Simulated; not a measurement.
**Is this HoP structure a true minimum?**

The cell was reached from a generator's guess, though it ends in a space group that the part of the Crystallography Open Database at hand lists for this formula.

Theory: DFT PBE, scalar-relativistic, plane waves, PAW, and for the lanthanide a 4f-in-core norm-conserving potential. Plane waves to 690 eV, a k mesh through Γ of 14×14×14 on the computed 2-atom cell and Gaussian smearing (0.10 eV); no spin polarisation.

The cell below (2 atoms, space group Fm-3m (No. 225)) is relaxed within its symmetry.

```
Ho P
1.0
     0.00000    2.81468    2.81468
     2.81468    0.00000    2.81468
     2.81468    2.81468    0.00000
Ho P
1 1
Direct
  0.50000 0.50000 0.50000
  0.00000 0.00000 0.00000
```

For the test a repeat of it with 8 atoms (edges 3.98, 6.89, 6.89 Å) was strained at random (σ = 1.5 % a component), the atoms were moved at random (σ = 0.05 Å), and all was relaxed again on a coarse 6×4×4 mesh (in the run’s order of axes) with 0.20 eV smearing, with no symmetry imposed.

Problem. Does it come back?

Solution. It returns, within 1 meV/atom of the unmoved cell on that mesh and with the same symmetry when read at 0.1 Å. So it is stable against the distortions that fit this cell and that this random move excites. Modes that don't fit the cell aren't tested.

The lanthanide is trivalent by construction, without f bands, f moments or other valences.

Wall-clock times, where recorded: PBE single point (8 atoms), 11 s; PBE cell relaxation (2 runs, 2 to 8 atoms), 12 s to 2.1 min each. They ran on one thread of AMD EPYC 9R45 (Zen 5). Launch command: `dft run input.yaml --threads 1 --pin off --max-ram 2816MiB --backend cpu --events-out ev --progress --plain --runs-dir out`. Each time covers all that its run computed. The hosts were shared with other jobs. The program was a development build.
